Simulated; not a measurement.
A crystal relaxed with r2SCAN has space group P2_1/m (No. 11) and a = 5.308 Å, b = 3.419 Å, c = 7.366 Å, β = 102.7°.

```tsv
atom	site	x	y	z
Zr	2e	0.7519	0.7500	0.8328
Xx	2e	0.0587	0.2500	0.8733
Xx	2e	0.5565	0.2500	0.8636
Ti	2e	0.7789	0.7500	0.3365
Xx	2e	0.0911	0.2500	0.3958
Xx	2e	0.6153	0.2500	0.3620
```

The r2SCAN gap is indirect, 3.28 eV (k = (0.318, 0, -0.266) to A), below the direct gap of 3.29 eV at A. Least and direct gap differ so little that the kind isn't settled. A second conduction valley, at Y₂, lies only 33 meV higher, so their order isn't settled. The HSE06 gap is indirect, 4.54 eV (k = (0.318, 0, -0.266) to A), below the direct gap of 4.55 eV at A. Least and direct gap differ so little that the kind isn't settled. A second conduction valley, at Y₂, lies only 39 meV higher, so their order isn't settled. The PBE gap is indirect, 2.888 eV (k = (1/3, 0, -1/4) to A), below the direct gap of 2.894 eV at A. Least and direct gap differ so little that the kind isn't settled. A second conduction valley, at Y₂, lies only 33 meV higher, so their order isn't settled. Meshes: r2SCAN 6×8×4, HSE06 4×4×2, PBE 6×8×4. r2SCAN's ε∞ is 5.3, 6.2 and 5.5 along x, y and z.

Question: Which element is Xx?
A. S
B. Se
C. Te
D. O

Answer: D. Xx is O: a 12-atom cell of ZrTiO4 built on tetragonal HfO2 (relaxed group P2_1/m) (no longer in that coordination). Around Zr lie 7 O at 2.04–2.33 Å; around O lie 1 Ti at 1.93 Å and 3 Zr at 2.18–2.33 Å; around O lie 2 Zr at 2.04 Å and 1 Ti at 2.05 Å; around Ti lie 7 O at 1.93–2.35 Å; around O lie 3 Ti at 1.94–2.35 Å and 1 Zr at 2.04 Å; around O lie 2 Ti at 1.95 Å and 1 Zr at 2.15 Å.

Note: simulated data, non-magnetic, for a generated structure that need not be the stable one.

Where an edge lies off the special points, it is a point of the mesh or the k point where a search put PBE's edge or least direct gap, reused for the other functionals, whose own edges may lie a little apart.

Coordinates of k points refer to the reciprocal vectors of the primitive cell of the runs.

The meshes of the hybrids are coarse, so their gaps aren't converged to the digits shown.

For a response run the program warns that the ground state's bands aren't all converged, so ε∞ carries an extra error.

Time and hardware: 7 timed runs behind this (inputs of 12 atoms) needed 4.9 s to 3 min of wall time each (median 52 s), on one NVIDIA H100 GPU, with 2 threads of AMD EPYC 7R13 (Zen 3). Among them: r2SCAN single point, 4.9 s; PBE band structure, 15 s; HSE06 single point, 46 s; r2SCAN relaxation, 52 s; PBE relaxation, 3 min. This isn't a like-for-like benchmark. The hosts were shared, so the times are rough. The program was a development build.
